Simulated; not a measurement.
Level of theory: DFT PBE, scalar-relativistic, plane waves, PAW. The screen uses 420 eV, coarse Γ-centred meshes (up to 0.6 Å⁻¹ on the start cell), Gaussian smearing of 0.2 eV, tolerances of 0.08 eV/Å and 0.8 GPa and 16 steps at most, with the symmetry of each start kept. No spin polarisation. Energies are free energies per atom, good to about 0.1 eV/atom between metallic cells, end volumes are rough, and groups of ends are read at 0.1 Å.

Two unrelaxed guesses for SiTe₇:

A.

```
CELL_PARAMETERS angstrom
7.81118 0.00000 0.00000
-3.90559 6.76468 0.00000
0.00000 0.00000 6.13397
ATOMIC_POSITIONS crystal
Si 0.00000 0.00000 0.50000
Te 0.99951 0.49976 0.50000
Te 0.50024 0.49976 0.50000
Te 0.50024 0.00049 0.50000
Te 0.16212 0.32425 0.00000
Te 0.16212 0.83788 0.00000
Te 0.67575 0.83788 0.00000
Te 0.66667 0.33333 0.00000
```

B.

```
CELL_PARAMETERS angstrom
0.00000 4.96038 4.96038
4.96038 0.00000 4.96038
4.96038 4.96038 0.00000
ATOMIC_POSITIONS crystal
Si 0.00000 0.00000 0.00000
Te 0.00000 0.00000 0.50000
Te 0.50000 0.00000 0.50000
Te 0.00000 0.50000 0.50000
Te 0.50000 0.50000 0.00000
Te 0.00000 0.50000 0.00000
Te 0.50000 0.00000 0.00000
Te 0.50000 0.50000 0.50000
```

Question: Compare their energies before and after the relaxation.

Answer: As given, B is lower by 0.40 eV/atom. Relaxed, A is lower by 0.24 eV/atom, so the order turns round. A goes from P-6m2 at 40.5 Å³/atom to P-6m2 at 29.5 Å³/atom and gains 0.69 eV/atom. B goes from Fm-3m at 30.5 Å³/atom to Fm-3m at 27.6 Å³/atom and gains 0.05 eV/atom. The closest pair in A goes from Si–Te at 3.77 Å to Si–Te at 2.92 Å. The closest pair in B goes from Si–Te and Te–Te at 3.51 Å to Si–Te and Te–Te at 3.39 Å. At the end: counting Te atoms around Si (those within 1.25 times the shortest such distance or 1.15 times the sum of covalent radii, 1.27 where that leaves under three; the shortest distance is added where it exceeds 1.18 times the sum of covalent radii), A has Si 6 and B has Si 12 from 3.4 Å. The lowest end among all the guesses of this search lies 0.23 eV/atom under the better of the two.

Spin–orbit coupling, which can matter for Te, is left out.

Time and hardware: of two of the runs behind this (PBE cell relaxation; inputs of 8 atoms), the shorter took 16 s of wall time and the longer 2.7 min, on one thread of Intel Xeon Platinum 8259CL (Skylake/Cascade Lake). Launch command: `dft run input.yaml --threads 1 --pin off --max-ram 2560MiB --backend cpu --events-out ev --progress --plain --runs-dir out`. The hosts were shared with other jobs. The program was a development build.
